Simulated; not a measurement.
# Structure search for GeP₅

All numbers below come from an electronic-structure code, DFT PBE, scalar-relativistic, plane waves, PAW. Settings: cutoff 420 eV, Γ-centred meshes spaced at most about 0.3 Å⁻¹, and about 0.25 Å⁻¹ or finer for metals (2π included), Gaussian smearing. No spin polarisation.

Energies over the elements count from the elements' standard structures at the same level, with no fitted energy shifts. The references include black phosphorus.

All energies are static (0 K, no zero-point motion). Larger cells and other orderings weren't all tried, so the list isn't exhaustive. No dispersion correction is applied, so the spacing and binding between layers, chains or molecules are poorly described (P6/mmm at 16.4 Å³/atom), and this can change margins and order among such cells. In P6/mmm at 17.4 Å³/atom, I4/mmm, P6/mmm at 16.4 Å³/atom, F-43m, P-6m2 and others an odd number of electrons in the primitive cell allows no gap without spin; a larger cell or a magnetic state could open one. The reference form of P is held partly by dispersion forces, which this level lacks.

Invented guesses were relaxed alike, and ends that match in structure were merged. ΔE counts from the first row. Coordination counts P atoms around Ge (those within 1.25 times the shortest such distance or 1.15 times the sum of covalent radii, 1.27 where that leaves under three; a plus sign parts nearer from farther groups; the shortest distance is added where it exceeds 1.18 times the sum of covalent radii). The ends were matched against large subsets of the Crystallography Open Database and the Materials Project, so a missing match doesn't prove that a structure is unreported.

| # | reached from | type and space group | atoms | Å³/atom | coordination | ΔE (meV/atom) | gap on mesh (eV) | in databases |
| --- | --- | --- | --- | --- | --- | --- | --- | --- |
| 1 | random cell | P6/mmm (No. 191) | 6 | 17.4 | Ge 6 from 3.1 Å | 0 | 0.00 | no match |
| 2 | random cell | I4/mmm (No. 139) | 6 | 18.2 | Ge 8+4 from 2.7 Å | 99 | 0.00 | no match |
| 3 | CaPt5 type (P6/mmm) | P6/mmm (No. 191) | 6 | 16.4 | Ge 6+12 from 2.8 Å | 274 | 0.00 | no match |
| 4 | CaAu5 type (F-43m) | F-43m (No. 216) | 6 | 17.0 | Ge 16 from 3.1 Å | 299 | 0.00 | no match |
| 5 | random cell | P-6m2 (No. 187) | 6 | 20.7 | Ge 21 from 3.8 Å | 364 | 0.00 | no match |
| 6 | random cell | P4/mmm (No. 123) | 6 | 36.8 | Ge 2 | 548 | 0.00 | no match |

The lowest: Space group P6/mmm (No. 191), hexagonal, a = 6.141 Å, c = 3.196 Å. Around Ge lie 6 P at 3.07 Å and 2 Ge at 3.20 Å; P on a site of symmetry mmm is surrounded by 4 P at 2.39 Å, 6 P at 3.07–3.20 Å and 2 Ge at 3.07 Å; around P on a site of symmetry -6m2 lie 6 P at 2.39 Å. Its energy over the elements is +0.43 eV/atom. It can't be a ground state, since the elements alone are lower. An observed structure of this formula, if there is one, may be missing.

```
CELL_PARAMETERS angstrom
6.14116 0.00000 0.00000
-3.07058 5.31840 0.00000
0.00000 0.00000 3.19610
ATOMIC_POSITIONS crystal
Ge 0.00000 0.00000 0.00000
P 0.50000 0.00000 0.00000
P 0.00000 0.50000 0.00000
P 0.50000 0.50000 0.00000
P 0.33333 0.66667 0.50000
P 0.66667 0.33333 0.50000
```

The second: Space group I4/mmm (No. 139), tetragonal, a = 4.746 Å, c = 9.690 Å. Ge has 8 P at 2.74 Å and 4 P at 3.36 Å; around P on a site of symmetry 2mm lie 1 P at 2.11 Å, 3 P at 2.74 Å and 2 Ge at 2.74 Å; P on a site of symmetry 4/mmm is surrounded by 8 P at 2.74 Å and 4 Ge at 3.36 Å. Counting P atoms around Ge, the first has Ge 6 from 3.1 Å and the second has Ge 8+4 from 2.7 Å. The first holds P–P bonds in all directions (shortest 2.39 Å); the second holds P–P pairs (shortest 2.11 Å). Cells relaxed within their symmetry can be saddle points. Some structure types and database cells were kept out of the candidates from the start, so a known form may be missing.
